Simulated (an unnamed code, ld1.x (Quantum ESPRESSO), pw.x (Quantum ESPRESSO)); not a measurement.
hydrogen: does the PAW potential hold in the solid?

| Quantity | Value |
| --- | --- |
| Element | hydrogen (H) |
| Generator | ld1.x (Quantum ESPRESSO) 7.5 |
| Type | PAW |
| Functional | PBE |
| Relativity | scalar-relativistic |
| Frozen core | none |
| Valence charge | 1 |
| Reference configuration | 1s1 |
| Partial waves | 1s (bound): rcut 1.20, rcutus 1.60 bohr; 1s channel at 1.4 Ry: rcut 1.20, rcutus 1.60 bohr; 2p channel at -0.2 Ry: rcut 1.05, rcutus 1.40 bohr |
| Local potential | all-electron potential smoothed inside 1.35 bohr (lloc = -2) |
| Core correction | none |
| Augmentation charge | PSQ, inside the norm-conserving radii |

Crystal test: sc H in pw.x 7.5, no spin, 18³ k-points, Fermi–Dirac smearing 0.01 Ry, cutoffs 40/380 Ry. The reference is all-electron LAPW (unnamed code) with the same functional, mesh and smearing; V0 and B0 come from Birch–Murnaghan fits to the pressures at five volumes. Errors are pseudo minus all-electron; Δ is the rms difference of the E(V) curves that follow from these fits, minima aligned, over ±6 % about the mean V0. Mesh and smearing are coarse, so the numbers serve the comparison and aren't converged zero-temperature values; the lattice is a test structure that the element need not adopt.

All-electron: a0 = 1.457 Å (V0 = 3.09 Å³/atom), B0 = 101.5 GPa.

**Question.** How far does the potential miss the all-electron equation of state?

**Answer.** mean pressure error (GPa): +0.67; a0 (Å): 1.460; a0 error (%): +0.21; B0 error (%): +0.0; Δ (meV/atom): 0.4. The largest radius (1.60 bohr) exceeds half the bond length (1.37 bohr), so the spheres overlap, which is one possible source of error among others.

```csv
V (Å³/atom),P all-electron (GPa),P pseudo (GPa)
2.904,6.98,7.78
2.981,3.90,4.63
3.057,1.13,1.80
3.133,-1.36,-0.75
3.210,-3.61,-3.04
```

**Question.** At the middle volume, how do free energy and pressure move when the wave cutoff is lowered (ecutrho held at 380 Ry)?

**Answer.**

```tsv
cutoff (Ry)	shift of F (meV/atom)	shift of P (GPa)
18	+4.5	-0.17
24	+1.9	+0.03
32	+0.5	-0.06
```

The run at the middle volume (220 k-points, 5 iterations) took about 1.4 s on one core of a shared host (Neoverse-V1, 32 threads, 247 GiB, load 17).
